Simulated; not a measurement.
Input

```yaml
crystal:
  lattice:
    - [2.3079199119, 0.0, 0.0]
    - [-1.153959956, 1.9987172736, 0.0]
    - [0.0, 0.0, 3.6429369305]
  atoms:
    - { symbol: Fe, position: [0.3333333333, 0.6666666667, 0.25], spin: 2.5 }
    - { symbol: Fe, position: [0.6666666667, 0.3333333333, 0.75], spin: 2.5 }
hamiltonian:
  xc: lda
  pseudopotentials:
    kind: paw
    paw:
      Fe: "pseudopotentials/Fe.paw"
basis:
  ecutwfc: 420
  fft_grid_basis: typed
kpoints:
  mp_grid: { grid: [17, 17, 9], shift: [0, 0, 0] }
magnetization:
  spin_polarized: true
scf:
  occupations: { method: fermi_dirac, width: 0.05 }
  lower_state_search: "off"
output:
  stress: true
  write_density: true
  write_potential: true
  elf: true
  volumetric_format: npy
```

Output

```
Warning: the record states the generating functional pbe (its physics header spells it `PBE`), which answers neither for hamiltonian.xc's functional nor for the lda family's — results may be inconsistent (PPs are generated against a specific XC)
Engine: dft, x86_64-unknown-linux-gnu
Pseudopotentials: kind: paw
Pseudopotential: Fe, paw, valence charge 16, recommended cutoff 420 eV (normal) 
Functional definition: SPW92
  exchange = slater_x
  correlation = pw_c
Crystal: 2 atoms, lattice volume = 16.804 Å³
Basis set: ecut = 420 eV, 313 PW (Γ)
Bands: 23, of which v1, the nominal top of the filled ones, is band 16 counted from 1 (15 counted from 0)
Symmetry: 24 space group operations
Space group: P63/mmc (ITA 194), of the structure as read, at distance tolerance 2.6e-5 Å
Magnetic group: BNS 194.263 (UNI 1493), of the structure as read, at distance tolerance 2.6e-5 Å
k-points: 165 of 2601
Non-local potential: Fe, projectors of the file, l = 0: 3, l = 1: 2, l = 2: 3, l = 3: 1
PAW form: soft (Blöchl's): semilocal exchange-correlation on the pseudo side does not see the compensation charge
PAW frozen core: Fe, regenerated for the run's functional, and the local potential with it (the file was generated under x = pbe(κ = 0.804, μ = 0.2195149727645171), c = pbe(β = 0.06672455060314922))
PAW one-centre angular grid: Fe, 590 points (default); XC on 64 Gauss nodes
Initial density: superposition of atomic densities (chi_scale 0.1, normalization cell)
Starting moments: Σ|m| = 5 μB on 2 of 2 sites
Initial wavefunctions: pseudopotential atomic-orbital guess
Functional: x = slater, c = lda
SCF iter   1: F=—  HF=-8839.086682 eV  |F-HF|=—  |Δ(HF+E_count)|=         —  Δρ=2.45e-1 (↑2.45e-1 ↓1.17e-1)  dr2=2.23e0  dr2_m=4.76e0  M=2.087 μB ∫|m|=2.123 μB  β_m=0.30  ethr=3.10e-3  ⟨swp⟩=5.3  Hψ=29182  notcnv=0
SCF iter   2: F=—  HF=-8839.064031 eV  |F-HF|=—  |Δ(HF+E_count)|=   2.27e-2  Δρ=1.73e-1 (↑1.73e-1 ↓1.11e-1)  dr2=5.39e-1  dr2_m=3.06e0  M=1.830 μB ∫|m|=1.875 μB  β_m=0.30  ethr=3.10e-3  ⟨swp⟩=3.1  Hψ=13545  notcnv=0  defer=464
SCF iter   3: F=—  HF=-8839.138119 eV  |F-HF|=—  |Δ(HF+E_count)|=   7.41e-2  Δρ=1.18e-1 (↑1.18e-1 ↓1.14e-1)  dr2=9.93e-3  dr2_m=2.07e0  M=1.589 μB ∫|m|=1.642 μB  β_m=0.30  ethr=1.68e-3  ⟨swp⟩=2.1  Hψ=11177  notcnv=0  defer=464
SCF iter   4: F=—  HF=-8839.315708 eV  |F-HF|=—  |Δ(HF+E_count)|=   1.78e-1  Δρ=1.03e-1 (↑1.03e-1 ↓1.02e-1)  dr2=4.99e-4  dr2_m=1.62e0  M=1.307 μB ∫|m|=1.369 μB  β_m=0.30  ethr=3.10e-5  ⟨swp⟩=3.0  Hψ=17785  notcnv=0  defer=410
SCF iter   5: F=—  HF=-8839.464170 eV  |F-HF|=—  |Δ(HF+E_count)|=   1.48e-1  Δρ=8.86e-2 (↑8.69e-2 ↓8.86e-2)  dr2=4.01e-4  dr2_m=1.19e0  M=1.105 μB ∫|m|=1.168 μB  β_m=0.30  ethr=1.56e-6  ⟨swp⟩=2.4  Hψ=14742  notcnv=0  defer=410
SCF iter   6: F=—  HF=-8839.569987 eV  |F-HF|=—  |Δ(HF+E_count)|=   1.06e-1  Δρ=7.70e-2 (↑7.49e-2 ↓7.70e-2)  dr2=5.67e-4  dr2_m=8.88e-1  M=0.922 μB ∫|m|=0.986 μB  β_m=0.30  ethr=1.25e-6  ⟨swp⟩=2.4  Hψ=14748  notcnv=0  defer=405
SCF iter   7: F=—  HF=-8839.644796 eV  |F-HF|=—  |Δ(HF+E_count)|=   7.48e-2  Δρ=6.67e-2 (↑6.67e-2 ↓6.50e-2)  dr2=3.44e-4  dr2_m=6.67e-1  M=0.765 μB ∫|m|=0.828 μB  β_m=0.30  ethr=1.25e-6  ⟨swp⟩=2.2  Hψ=12410  notcnv=0  defer=403
...
SCF 1 converged in 18 iterations: F = -8839.832500 eV  dr2 = 4.17e-12
SCF converged after 18 iterations
Magnetization: 0.0000 μB (16.0000 up, 16.0000 down)
Absolute magnetization: 0.0000 μB (∫|ρ↑−ρ↓|, with the PAW one-centre terms)
Spin contamination: 0.0000 ħ² per cell (⟨S²⟩ above its minimum at these occupations)
Per-site moments (μB) at R_I (Å): [(1.233097641786004e-6, 0.9309390692235341), (1.2330976421655657e-6, 0.9309390692235341)]
Free energy (F): -8839.832500 eV
Harris-Foulkes:  -8839.832500 eV  (|F-HF|=1.82e-12)
Internal energy: -8839.815940 eV  (E = F + TS)
E sigma→0 (E₀):  -8839.824220 eV
Entropy (-TS):   -0.016560 eV (-8.280 meV/atom)
Fermi energy:    26.037965 eV
--- Per-component energies (eV) ---
  E_band       = -202.483163
  E_kinetic    = 728.493412
  E_local      = -3373.938205  (includes V_loc(G=0)·N_el)
  E_nonlocal   = 433.418659
  E_hartree    = 1457.836459
  E_xc         = -243.258314
  E_vxc        = -314.988983  (∫ρ·V_xc dr)
  E_paw        = -2607.062942  (= ΣΔE_a)
  E_vpaw       = -591.142210  (= ΣTr[D̂ρ^β])
  E_aug_tail   = 0.001241  (compensation charges beyond the density's cutoff)
  E_ewald      = -5236.109322
  E_core_change = 0.803071  (= ΣΔE_core)
  E_smearing   = -0.016560  (= −TS)
  E_closure    = 0.000000  (closes the sum)
  Σ components = -8839.832500   (vs F -8839.832500, Δ=0.00e0)
--- Stress (GPa, compression-positive) ---
       58.515453      -0.000000      -0.000000
       -0.000000      58.515453       0.000000
       -0.000000       0.000000      61.560009
  P = ⅓ Tr σ = 59.5303 GPa (595.303 kbar)
--- Band table (eV; the first three rows and the last of 330) ---
  k-point 0 ↑: bands = ["-60.8496", "-60.5423", "-27.8284", "-26.7898", "-26.7898", "-26.6101", "-26.6101", "-26.5712", "15.9705", "19.7462", "23.7864", "23.7864", "23.9887", "24.4293", "24.4293", "24.8889", "24.8889", "26.7748", "26.9898", "26.9898", "36.9899", "48.7534", "52.8995"]
  k-point 1 ↑: bands = ["-60.8404", "-60.5517", "-27.7921", "-26.7844", "-26.7844", "-26.6156", "-26.6156", "-26.6109", "16.1348", "19.7605", "23.7100", "23.7100", "23.9216", "24.3545", "24.3545", "25.0540", "25.0540", "26.2830", "26.9914", "26.9914", "37.6986", "48.6097", "52.5188"]
  k-point 2 ↑: bands = ["-60.8139", "-60.5785", "-27.6870", "-26.7689", "-26.7689", "-26.7245", "-26.6312", "-26.6312", "16.6122", "19.7601", "23.5878", "23.5878", "23.7392", "24.1637", "24.1637", "25.1795", "25.4305", "25.4305", "26.9668", "26.9668", "39.4775", "48.2658", "51.6623"]
  k-point 164 ↓: bands = ["-60.5213", "-60.5178", "-27.5598", "-27.5499", "-27.2806", "-27.2116", "-26.7872", "-26.7761", "21.3020", "21.4951", "21.9336", "21.9621", "23.1924", "23.2342", "24.9772", "25.2503", "27.0029", "27.0749", "34.0623", "34.1344", "36.3909", "37.2227", "39.9875"]
```

The run behind this (2 atoms in its input) needed 22 s of wall time on 2 threads of Intel Xeon Platinum 8259CL (Skylake/Cascade Lake). The host was shared with other jobs. The program was a development build.
